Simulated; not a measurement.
# MnSi (Pm-3m): reference runs

Reference runs on MnSi: the cell as given and a disturbed copy.

Everything below comes from runs of the program. Logs are shortened: lines on timing, memory, paths and dates and some standing lists are left out, and cuts for length are marked.

## Step 1: The structure

It takes space group Pm-3m (No. 221, cubic). Conventional cell: a = 3.072 Å, b = 3.072 Å, c = 3.072 Å, α = 90.00°, β = 90.00°, γ = 90.00°. Mn (site symmetry m-3m) has 8 Si at 2.66 Å as nearest neighbours. Si (site symmetry m-3m) is surrounded by 8 Mn at 2.66 Å.

The cell was built by a generator and needn't be a form met in nature.

## Step 2: Single point, PBE, collinear spin, ferromagnetic start

Contents of input.yaml:

```yaml
crystal:
  lattice:
    - [3.07218072, 0.0, 0.0]
    - [0.0, 3.07218072, 0.0]
    - [0.0, 0.0, 3.07218072]
  atoms:
    - { symbol: Mn, position: [0.0, 0.0, 0.0], spin: 4.0 }
    - { symbol: Si, position: [0.5, 0.5, 0.5] }
kpoints:
  mp_grid: { grid: [9, 9, 9] }
scf:
  occupations: { method: fermi_dirac, width: 0.05 }
hamiltonian:
  xc: pbe
  pseudopotentials: { kind: all_electron, lapw: { basis_error: 0.001 } }
magnetization:
  spin_polarized: true
output:
  forces: true
  stress: true
  eigenvalues: true
  populations: true
```

Potentials or basis: all-electron LAPW, scalar-relativistic.

Run with:

```
dft run input.yaml --threads 2 --pin off --max-ram 6144MiB --backend cpu --events-out ev --progress --plain --runs-dir out
```

Log:

```text
Warning: RAYON_NUM_THREADS=2 ignored (pool sized by the plan → 2); use --threads N
Mn: projections on atomic orbitals take those of the free atom 1s2 2s2 2p6 3s2 3p6 3d5 4s2, of charge +0.00 (hamiltonian.pseudopotentials.projection_atoms)
Si: projections on atomic orbitals take those of the free atom 1s2 2s2 2p6 3s2 3p2, of charge +0.00 (hamiltonian.pseudopotentials.projection_atoms)
LAPW: plane waves up to 7.370 Å⁻¹, error target 1.0e-3 eV per atom; small_component_spin mean_spin; Si in spheres of 1.198 Å, 12 of its electrons in bands, Dirac shells []; Mn in spheres of 1.463 Å, 15 of its electrons in bands, Dirac shells [] (how accurate: hamiltonian.pseudopotentials.lapw.basis_error, Limitations)
Engine: dft, aarch64-unknown-linux-gnu
Pseudopotentials: kind: all_electron
Pseudopotential: Mn, LAPW, valence charge 15, lapw/all_electron/scalar/gaussian/Mn, Koelling and Harmon's equation, gaussian nucleus
Pseudopotential: Si, LAPW, valence charge 12, lapw/all_electron/scalar/gaussian/Si, Koelling and Harmon's equation, gaussian nucleus
Functional definition: PBE
  parameter kappa = 0.804
  parameter beta = 0.06672455060314922
  exchange = pbe_x(kappa = kappa, mu = beta*pi^2/3)
  correlation = pbe_c(beta = beta)
Crystal: 2 atoms, lattice volume = 28.996 Å³
Basis set: ecut = 206.9403816492729 eV, 179 PW (Γ), exchange–correlation at level 2
Bands: 20, of which v1, the nominal top of the filled ones, is band 14 counted from 1 (13 counted from 0)
Symmetry: 48 space group operations
Space group: Pm-3m (ITA 221), of the structure as read, at distance tolerance 3.1e-5 Å
Magnetic group: BNS 221.92 (UNI 1594), of the structure as read, at distance tolerance 3.1e-5 Å
k-points: 35 of 729
Non-local potential: Mn, projectors of the file, none
Non-local potential: Si, projectors of the file, none
Initial density: superposition of atomic densities (chi_scale 0.1, normalization cell)
Starting moments: Σ|m| = 4 μB on 1 of 2 sites
Initial wavefunctions: plane waves of lowest kinetic energy (no species holds an atomic orbital)
Functional: x = pbe(κ = 0.804, μ = 0.2195149727645171), c = pbe(β = 0.06672455060314922)
iter 1 solved again at ethr=6.44e-4 eV; its pass at ethr=1.00e-1 eV (dr2=1.74e-1 eV) is discarded
SCF iter   1: F=—  HF=-39420.283876 eV  |F-HF|=—  |Δ(HF+E_count)|=         —  Δρ=3.14e-2 (↑2.55e-2 ↓3.14e-2)  dr2=1.74e-1  dr2_m=1.93e-1  M=2.679 μB ∫|m|=2.977 μB  β_m=0.30  ethr=6.44e-4  ⟨swp⟩=2.6  Hψ=9320  notcnv=0
Mixer restart at iter 1: flushing history
preconditioner: auto → none  [metal: Δε(μ)=0.090 eV  Ē_g=8.487 eV  σ=0.050 eV  W_gap=0.36  n_scr=6 (ndim 8)  ℏωp=22.9 eV  f_vac=0.000  D(μ)=2.41/eV (n_scr^D=26)  sad-step TF]
SCF iter   2: F=—  HF=-39420.261527 eV  |F-HF|=—  |Δ(HF+E_count)|=   2.23e-2  Δρ=2.34e-2 (↑1.99e-2 ↓2.34e-2)  dr2=7.96e-2  dr2_m=1.14e-1  M=2.596 μB ∫|m|=2.911 μB  β_m=0.65  ethr=6.43e-4  ⟨swp⟩=2.0  Hψ=4089  notcnv=0
SCF iter   3: F=—  HF=-39420.407408 eV  |F-HF|=—  |Δ(HF+E_count)|=         —  Δρ=1.30e-2 (↑1.30e-2 ↓6.67e-3)  dr2=1.77e-1  dr2_m=5.26e-3  M=2.546 μB ∫|m|=2.942 μB  β_m=0.65  ethr=2.95e-4  ⟨swp⟩=3.0  Hψ=4284  notcnv=0
Mixer restart at iter 3: flushing history
SCF iter   4: F=—  HF=-39421.045036 eV  |F-HF|=—  |Δ(HF+E_count)|=   6.38e-1  Δρ=4.57e-2 (↑4.57e-2 ↓2.40e-2)  dr2=5.02e-1  dr2_m=2.83e-1  M=1.182 μB ∫|m|=1.583 μB  β_m=0.30  ethr=2.95e-4  ⟨swp⟩=3.1  Hψ=4885  notcnv=0  recentre
iter 5 solved again at ethr=1.98e-5 eV; its pass at ethr=2.95e-4 eV (dr2=5.35e-3 eV) is discarded
SCF iter   5: F=—  HF=-39420.195354 eV  |F-HF|=—  |Δ(HF+E_count)|=   8.50e-1  Δρ=5.41e-3 (↑5.41e-3 ↓3.37e-3)  dr2=5.36e-3  dr2_m=4.72e-3  M=2.511 μB ∫|m|=2.877 μB  β_m=0.31  ethr=1.98e-5  ⟨swp⟩=2.0  Hψ=7283  notcnv=0
[...]
SCF 1 converged in 14 iterations: F = -39420.183135 eV  dr2 = 3.63e-9
[...]
SCF iter   4: F=—  HF=-39420.187987 eV  |F-HF|=—  |Δ(HF+E_count)|=   8.85e-4  Δρ=3.37e-5 (↑3.37e-5 ↓2.49e-5)  dr2=1.68e-6  dr2_m=2.41e-8  M=0.977 μB ∫|m|=1.259 μB  ethr=6.21e-9  ⟨swp⟩=2.7  Hψ=6551  notcnv=0
SCF iter   5: F=-39420.187987 eV  HF=-39420.187987 eV  |F-HF|=4.54e-9  |Δ(HF+E_count)|=   4.11e-7  Δρ=2.15e-6 (↑2.15e-6 ↓1.11e-6)  dr2=3.19e-9  dr2_m=2.58e-10  M=0.977 μB ∫|m|=1.259 μB  ethr=1.75e-8  ⟨swp⟩=2.0  Hψ=3692  notcnv=0
this SCF's setup event announced max_iter 8: a cap that the engine derives, which gives way to 186 iterations because this look along open shells stands lower than the state that it set out from. From here on the SCF can send more iterations than it announced.
iter 6 did not close the SCF: its close was put off for a basis of augmented plane waves that was refined there (scf_convergence_deferred on its scf_iter line)
SCF iter   6: F=-39420.187987 eV  HF=-39420.187987 eV  |F-HF|=5.91e-9  |Δ(HF+E_count)|=   2.16e-9  Δρ=2.21e-6 (↑2.21e-6 ↓1.16e-6)  dr2=3.55e-9  dr2_m=2.66e-10  M=0.977 μB ∫|m|=1.259 μB  ethr=1.18e-11  ⟨swp⟩=3.8  Hψ=4846  notcnv=0
SCF iter   7: F=—  HF=-39420.188506 eV  |F-HF|=—  |Δ(HF+E_count)|=         —  Δρ=1.37e-6 (↑1.14e-6 ↓1.37e-6)  dr2=1.77e-9  dr2_m=1.79e-10  M=0.977 μB ∫|m|=1.259 μB  ethr=4.50e-11  ⟨swp⟩=2.0  Hψ=3694  notcnv=0
the basis was enlarged: its passes take 1.6 MiB over the memory plan, 2 of 2 planned eigensolver slots
SCF iter   8: F=—  HF=-39420.188518 eV  |F-HF|=—  |Δ(HF+E_count)|=   1.18e-5  Δρ=7.48e-6 (↑5.68e-6 ↓7.48e-6)  dr2=8.18e-8  dr2_m=7.49e-10  M=0.976 μB ∫|m|=1.258 μB  ethr=2.34e-8  ⟨swp⟩=2.0  Hψ=3692  notcnv=0
SCF iter   9: F=-39420.188518 eV  HF=-39420.188518 eV  |F-HF|=2.05e-8  |Δ(HF+E_count)|=   6.41e-8  Δρ=1.56e-6 (↑1.31e-6 ↓1.56e-6)  dr2=3.85e-9  dr2_m=2.45e-11  M=0.976 μB ∫|m|=1.258 μB  ethr=2.21e-9  ⟨swp⟩=2.0  Hψ=3692  notcnv=0
SCF iter  10: F=-39420.188518 eV  HF=-39420.188518 eV  |F-HF|=2.25e-8  |Δ(HF+E_count)|=  7.28e-11  Δρ=1.59e-6 (↑1.37e-6 ↓1.59e-6)  dr2=4.05e-9  dr2_m=2.62e-11  M=0.976 μB ∫|m|=1.258 μB  ethr=1.43e-11  ⟨swp⟩=3.1  Hψ=4132  notcnv=0
SCF 2 converged in 10 iterations: F = -39420.188518 eV  dr2 = 4.05e-9
iter 1 solved again at ethr=1.54e-11 eV; its pass at ethr=1.00e-1 eV (dr2=4.15e-9 eV) is discarded
SCF iter   1: F=—  HF=-39420.188518 eV  |F-HF|=—  |Δ(HF+E_count)|=         —  Δρ=1.59e-6 (↑1.36e-6 ↓1.59e-6)  dr2=4.05e-9  dr2_m=2.62e-11  M=0.976 μB ∫|m|=1.258 μB  β_m=0.30  ethr=1.54e-11  ⟨swp⟩=7.3  Hψ=8481  notcnv=0  reapply=5
the basis was enlarged: its passes take 1.6 MiB over the memory plan, 2 of 2 planned eigensolver slots
preconditioner: auto → none  [metal: Δε(μ)=0.048 eV  Ē_g=8.184 eV  σ=0.050 eV  W_gap=0.24  n_scr=6 (ndim 8)  ℏωp=22.9 eV  f_vac=0.000  D(μ)=2.28/eV (n_scr^D=26)]
SCF iter   2: F=-39420.188518 eV  HF=-39420.188518 eV  |F-HF|=5.97e-8  |Δ(HF+E_count)|=   4.58e-9  Δρ=2.35e-6 (↑2.22e-6 ↓2.35e-6)  dr2=1.03e-8  dr2_m=3.94e-11  M=0.976 μB ∫|m|=1.258 μB  ethr=1.50e-11  ⟨swp⟩=2.6  Hψ=3752  notcnv=0
SCF 3 converged in 2 iterations: F = -39420.188518 eV  dr2 = 1.03e-8
iter 1 solved again at ethr=3.81e-11 eV; its pass at ethr=3.70e-6 eV (dr2=1.03e-8 eV) is discarded
SCF iter   1: F=—  HF=-39420.188518 eV  |F-HF|=—  |Δ(HF+E_count)|=         —  Δρ=2.35e-6 (↑2.22e-6 ↓2.35e-6)  dr2=1.03e-8  dr2_m=3.94e-11  M=0.976 μB ∫|m|=1.258 μB  ethr=3.81e-11  ⟨swp⟩=2.5  Hψ=7251  notcnv=0
the basis was enlarged: its passes take 1.6 MiB over the memory plan, 2 of 2 planned eigensolver slots
SCF iter   2: F=—  HF=-39420.451127 eV  |F-HF|=—  |Δ(HF+E_count)|=   2.63e-1  Δρ=1.55e-2 (↑1.55e-2 ↓1.01e-2)  dr2=2.87e-1  dr2_m=6.40e-3  M=2.341 μB ∫|m|=2.734 μB  ethr=3.70e-6  ⟨swp⟩=3.9  Hψ=4953  notcnv=0
SCF iter   3: F=—  HF=-39420.186888 eV  |F-HF|=—  |Δ(HF+E_count)|=   2.64e-1  Δρ=1.97e-3 (↑1.97e-3 ↓1.52e-3)  dr2=5.22e-3  dr2_m=8.49e-5  M=2.529 μB ∫|m|=2.889 μB  ethr=3.70e-6  ⟨swp⟩=3.7  Hψ=4675  notcnv=0
iter 4 solved again at ethr=1.11e-7 eV; its pass at ethr=3.70e-6 eV (dr2=3.01e-5 eV) is discarded
SCF iter   4: F=—  HF=-39420.183201 eV  |F-HF|=—  |Δ(HF+E_count)|=   3.69e-3  Δρ=1.74e-4 (↑1.74e-4 ↓9.71e-5)  dr2=3.01e-5  dr2_m=8.79e-7  M=2.517 μB ∫|m|=2.881 μB  ethr=1.11e-7  ⟨swp⟩=2.0  Hψ=6469  notcnv=0
an SCF towards Hund's moment on open shells that bore less, with the run's symmetry operations kept, reached no lower state that the run goes on to. This is no proof of a minimum
SCF converged after 2 iterations
Magnetization: 0.9759 μB (13.9880 up, 13.0120 down)
Absolute magnetization: 1.2582 μB (∫|ρ↑−ρ↓|)
Spin contamination: 0.0402 ħ² per cell (⟨S²⟩ above its minimum at these occupations)
Per-site moments (μB) at R_I (Å): [(1.1166429538297535, 1.4625965460776562), (-0.09948166227610145, 1.1979899628132826)]
Free energy (F): -39420.188518 eV
Harris-Foulkes:  -39420.188518 eV  (|F-HF|=5.97e-8)
Internal energy: -39420.169571 eV  (E = F + TS)
E sigma→0 (E₀):  -39420.179044 eV
Entropy (-TS):   -0.018947 eV (-9.474 meV/atom)
Fermi energy:    13.369557 eV
--- Per-component energies (eV) ---
  E_band       = -931.359192
  E_kinetic    = 39825.570708
  E_xc         = -1989.327253
  E_electrostatic = -77256.413026  (all electrons and nuclei)
  E_smearing   = -0.018947  (= −TS)
  E_closure    = 0.000000  (closes the sum)
  E_atoms      = -39405.593203  (free atoms, spherical and without spin; not in F)
  Σ components = -39420.188518   (vs F -39420.188518, Δ=0.00e0)
  Basis errors (estimates in eV, not in F): energy 3.0e-4 per atom: plane waves 2.6e-4 (1.3e-4 summed), levels above the bands 2.0e-78, relativity 4.5e-9, radial functions 3.9e-5, core shells 2.7e-9; eigenvalues (radial functions only) 2.1e-6; not estimated: angular momenta, meshes, grids; target (lapw.basis_error) 1.0e-3; muffin-tin radii Si 1.198 Å, Mn 1.463 Å
--- Forces (eV/Å), atoms counted from 1 ---
  atom   1  Mn    -0.00000000     0.00000000     0.00000000
  atom   2  Si     0.00000000    -0.00000000     0.00000000
  max |Σ_I F_I| component: 3.04e-31 eV/Å
--- Stress (GPa, compression-positive) ---
      -30.644094       0.000000       0.000000
        0.000000     -30.644094       0.000000
        0.000000       0.000000     -30.644094
  P = ⅓ Tr σ = -30.6441 GPa (-306.441 kbar)
--- Band table (eV; the first three rows and the last of 70) ---
  k-point 0 ↑: bands = ["-121.2398", "-77.2901", "-77.2901", "-77.2901", "-66.1678", "-34.9011", "-34.9011", "-34.9011", "1.9147", "11.1002", "11.1002", "12.7696", "12.7696", "12.7696", "16.0112", "16.0112", "16.0112", "20.9952", "20.9952", "21.8642"]
  k-point 1 ↑: bands = ["-121.2398", "-77.2902", "-77.2901", "-77.2901", "-66.1675", "-34.9063", "-34.9007", "-34.9007", "2.1051", "10.9484", "11.1615", "12.5876", "12.5876", "12.7831", "15.0506", "16.3589", "16.3589", "20.9314", "21.4690", "22.9911"]
  k-point 2 ↑: bands = ["-121.2398", "-77.2904", "-77.2901", "-77.2901", "-66.1665", "-34.9195", "-34.8995", "-34.8995", "2.6657", "10.1661", "11.3230", "12.2177", "12.2177", "12.8175", "13.9684", "17.2291", "17.2291", "20.7542", "21.8179", "25.8166"]
  k-point 34 ↓: bands = ["-121.2640", "-77.3208", "-77.3208", "-77.3208", "-64.9790", "-33.7819", "-33.7818", "-33.7818", "8.5642", "9.5753", "9.5753", "11.2701", "14.1401", "14.1401", "14.7576", "15.7916", "15.7916", "17.8328", "17.8328", "18.2624"]
--- Löwdin populations: 2 sites ---
  site symbol       q [e]    m [muB]
     0     Mn     24.5533     1.1600
     1     Si     14.2464    -0.1839
  spilling = 0.005136 (of n_electrons = 39.000000)
```

Wall time 48 s (2 threads of Arm Neoverse V1, shared host); peak memory 0.4 GiB.

What came out:

| Item | Value |
| --- | --- |
| Free energy | -39420.1885 eV |
| Pressure | -30.6 GPa |
| Band gap on the k mesh | none (metal or under the smearing width) |
| Net moment | 0.98 μB per cell |
| Absolute moment | 1.26 μB per cell |
| Site moments | Mn +1.12; Si -0.10 μB |
| Loewdin charges | Mn +0.45; Si -0.25 e |

Caveat: the atomic charges don't sum to the cell's charge; the pressure on the cell as given is tens of GPa; the moment fell far below its start of 4 μB, so a state of higher moment may lie lower in energy.

## Step 3: Equation of state, PBE, collinear spin, ferromagnetic start

Potentials or basis: all-electron LAPW, scalar-relativistic.

No new run: the results of the series are fitted here.

Results:

```
Equilibrium volume : outside the volumes run
```

Energy against volume, from the lowest point:
| volume (Å³/atom) | energy (meV/atom) |
| --- | --- |
| 13.628 | 0.00 |
| 13.918 | 51.40 |
| 14.208 | 104.69 |
| 14.498 | 159.46 |
| 14.788 | 194.93 |
| 15.078 | 229.27 |
| 15.368 | 264.78 |

## Step 4: Single point, PBE, collinear spin, ferromagnetic start (atoms moved at random, drawn with an rms of 0.05 Å)

input.yaml, as its differences from that of step 2:

```diff
@@ -6,4 +6,4 @@
   atoms:
-    - { symbol: Mn, position: [0.0, 0.0, 0.0], spin: 4.0 }
-    - { symbol: Si, position: [0.5, 0.5, 0.5] }
+    - { symbol: Mn, position: [-0.007397, 0.000749, 0.007781], spin: 4.0 }
+    - { symbol: Si, position: [0.482753, 0.492536, 0.49839] }
 kpoints:
```

Potentials or basis: all-electron LAPW, scalar-relativistic.

Run with:

```
dft run input.yaml --threads 2 --pin off --max-ram 6144MiB --backend cpu --events-out ev --progress --plain --runs-dir out
```

Log:

```text
Warning: RAYON_NUM_THREADS=2 ignored (pool sized by the plan → 2); use --threads N
Mn: projections on atomic orbitals take those of the free atom 1s2 2s2 2p6 3s2 3p6 3d5 4s2, of charge +0.00 (hamiltonian.pseudopotentials.projection_atoms)
Si: projections on atomic orbitals take those of the free atom 1s2 2s2 2p6 3s2 3p2, of charge +0.00 (hamiltonian.pseudopotentials.projection_atoms)
LAPW: plane waves up to 7.553 Å⁻¹, error target 1.0e-3 eV per atom; small_component_spin mean_spin; Si in spheres of 1.179 Å, 12 of its electrons in bands, Dirac shells []; Mn in spheres of 1.433 Å, 15 of its electrons in bands, Dirac shells [] (how accurate: hamiltonian.pseudopotentials.lapw.basis_error, Limitations)
[... 9 set-up lines as earlier in the session ...]
Crystal: 2 atoms, lattice volume = 28.996 Å³
Basis set: ecut = 217.3695696970182 eV, 203 PW (Γ), exchange–correlation at level 2
Bands: 20, of which v1, the nominal top of the filled ones, is band 14 counted from 1 (13 counted from 0)
Symmetry: 1 space group operations
Space group: P1 (ITA 1), of the structure as read, at distance tolerance 3.1e-5 Å
Magnetic group: BNS 1.1 (UNI 1), of the structure as read, at distance tolerance 3.1e-5 Å
k-points: 365 of 729 (time reversal used)
[... 3 set-up lines as earlier in the session ...]
[... 51 lines left out ...]
SCF iter   1: F=—  HF=-39420.187583 eV  |F-HF|=—  |Δ(HF+E_count)|=         —  Δρ=1.33e-6 (↑1.33e-6 ↓1.17e-6)  dr2=1.35e-9  dr2_m=1.66e-10  M=0.973 μB ∫|m|=1.256 μB  ethr=5.00e-12  ⟨swp⟩=2.0  Hψ=71857  notcnv=0
the basis was enlarged: its passes take 1.6 MiB over the memory plan, 2 of 2 planned eigensolver slots
SCF iter   2: F=—  HF=-39420.425723 eV  |F-HF|=—  |Δ(HF+E_count)|=   2.38e-1  Δρ=1.54e-2 (↑1.54e-2 ↓9.87e-3)  dr2=2.81e-1  dr2_m=5.84e-3  M=2.359 μB ∫|m|=2.749 μB  ethr=3.70e-6  ⟨swp⟩=4.0  Hψ=52214  notcnv=0  defer=11
SCF iter   3: F=—  HF=-39420.186244 eV  |F-HF|=—  |Δ(HF+E_count)|=   2.39e-1  Δρ=3.90e-3 (↑1.38e-3 ↓3.90e-3)  dr2=9.01e-3  dr2_m=1.13e-3  M=2.562 μB ∫|m|=2.959 μB  ethr=3.70e-6  ⟨swp⟩=3.5  Hψ=50018  notcnv=0
iter 4 solved again at ethr=1.07e-7 eV; its pass at ethr=3.70e-6 eV (dr2=2.90e-5 eV) is discarded
SCF iter   4: F=—  HF=-39420.181329 eV  |F-HF|=—  |Δ(HF+E_count)|=   4.91e-3  Δρ=2.63e-4 (↑5.70e-5 ↓2.63e-4)  dr2=2.90e-5  dr2_m=5.40e-6  M=2.521 μB ∫|m|=2.888 μB  ethr=1.07e-7  ⟨swp⟩=2.0  Hψ=68091  notcnv=0
an SCF towards Hund's moment on open shells that bore less, with the run's symmetry operations kept, reached no lower state that the run goes on to. This is no proof of a minimum
SCF converged after 2 iterations
Magnetization: 0.9732 μB (13.9866 up, 13.0134 down)
Absolute magnetization: 1.2558 μB (∫|ρ↑−ρ↓|)
Spin contamination: 0.0402 ħ² per cell (⟨S²⟩ above its minimum at these occupations)
Per-site moments (μB) at R_I (Å): [(1.1142299588930147, 1.4325583787635454), (-0.09668265655352837, 1.1793348786842643)]
Free energy (F): -39420.187583 eV
Harris-Foulkes:  -39420.187583 eV  (|F-HF|=6.60e-9)
Internal energy: -39420.168625 eV  (E = F + TS)
E sigma→0 (E₀):  -39420.178104 eV
Entropy (-TS):   -0.018958 eV (-9.479 meV/atom)
Fermi energy:    13.368206 eV
--- Per-component energies (eV) ---
  E_band       = -931.363295
  E_kinetic    = 39825.588746
  E_xc         = -1989.333490
  E_electrostatic = -77256.423881  (all electrons and nuclei)
  E_smearing   = -0.018958  (= −TS)
  E_closure    = 0.000000  (closes the sum)
  E_atoms      = -39405.593203  (free atoms, spherical and without spin; not in F)
  Σ components = -39420.187583   (vs F -39420.187583, Δ=0.00e0)
  Basis errors (estimates in eV, not in F): energy 3.1e-4 per atom: plane waves 2.7e-4 (1.5e-4 summed), levels above the bands 2.1e-78, relativity 7.4e-9, radial functions 3.7e-5, core shells 2.2e-9; eigenvalues (radial functions only) 1.5e-6; not estimated: angular momenta, meshes, grids; target (lapw.basis_error) 1.0e-3; muffin-tin radii Si 1.179 Å, Mn 1.433 Å
--- Forces (eV/Å), atoms counted from 1 ---
  atom   1  Mn    -0.02371820    -0.01984434    -0.02263586
  atom   2  Si     0.02371805     0.01984422     0.02263571
  max |Σ_I F_I| component: 1.56e-7 eV/Å
--- Stress (GPa, compression-positive) ---
      -30.575032       0.074956       0.085586
        0.074956     -30.564506       0.071507
        0.085586       0.071507     -30.571890
  P = ⅓ Tr σ = -30.5705 GPa (-305.705 kbar)
--- Band table (eV; the first three rows and the last of 730) ---
  k-point 0 ↑: bands = ["-121.2387", "-77.2890", "-77.2889", "-77.2889", "-66.1665", "-34.9020", "-34.9013", "-34.8964", "1.9146", "11.0974", "11.0975", "12.7679", "12.7682", "12.7702", "16.0159", "16.0166", "16.0176", "20.9925", "20.9936", "21.8562"]
  k-point 1 ↑: bands = ["-121.2387", "-77.2890", "-77.2889", "-77.2889", "-66.1661", "-34.9060", "-34.9011", "-34.8969", "2.1050", "10.9457", "11.1588", "12.5864", "12.5874", "12.7832", "15.0533", "16.3632", "16.3661", "20.9295", "21.4650", "22.9845"]
  k-point 2 ↑: bands = ["-121.2387", "-77.2892", "-77.2889", "-77.2888", "-66.1652", "-34.9187", "-34.9001", "-34.8963", "2.6655", "10.1641", "11.3206", "12.2171", "12.2188", "12.8175", "13.9696", "17.2317", "17.2344", "20.7525", "21.8126", "25.8006"]
  k-point 364 ↓: bands = ["-121.2629", "-77.3197", "-77.3191", "-77.3190", "-64.9859", "-33.7921", "-33.7487", "-33.7477", "4.7492", "7.5740", "12.0822", "12.4071", "12.7886", "13.8978", "14.5329", "18.1183", "18.3540", "21.1946", "21.4988", "22.9038"]
--- Löwdin populations: 2 sites ---
  site symbol       q [e]    m [muB]
     0     Mn     24.5537     1.1574
     1     Si     14.2460    -0.1840
  spilling = 0.005135 (of n_electrons = 39.000000)
```

Run time: 7.9 min. Hardware: 2 threads of Arm Neoverse V1, shared host; peak memory 1.6 GiB.

What came out:

- Free energy: -39420.1876 eV
- Pressure: -30.6 GPa
- Largest force: 0.038 eV/Å
- Band gap on the k mesh: none (metal or under the smearing width)
- Net moment: 0.97 μB per cell
- Absolute moment: 1.26 μB per cell
- Site moments: Mn +1.11; Si -0.10 μB
- Loewdin charges: Mn +0.45; Si -0.25 e

Forces on the atoms (eV/Å):
```
Mn  -0.024 -0.020 -0.023
Si   0.024  0.020  0.023
```

Stress tensor (GPa, compression positive):
```
-30.58   0.07   0.09
  0.07 -30.56   0.07
  0.09   0.07 -30.57
```

Caveat: the atomic charges don't sum to the cell's charge; the cell as given lies far from equilibrium; the moment fell far below its start of 4 μB, so a state of higher moment may lie lower in energy.

## Step 5: The runs side by side

| task | cell | cutoff (eV) | basis error allowed | gap on the mesh (eV) | pressure (GPa) | moment (μB) |
| --- | --- | --- | --- | --- | --- | --- |
| single point | as given | 207 | 0.001 eV/atom | none | -30.6 | 0.98 |
| equation of state | as given | - | 0.0005 eV/atom | - | - | - |
| single point | atoms moved at random, drawn with an rms of 0.05 Å | 217 | 0.001 eV/atom | none | -30.6 | 0.97 |

Alike in all rows: level PBE; potentials or basis all-electron LAPW, scalar-relativistic; spin collinear, ferromagnetic start; k mesh 9 × 9 × 9; smearing fermi-dirac 0.05 eV.

Caveats: the moment fell far below its start of 4 μB, so a state of higher moment may lie lower in energy (some runs); the pressure on the cell as given is tens of GPa (some runs); the cell as given lies far from equilibrium (some runs).

Compare energies only between runs with the same functional and basis.
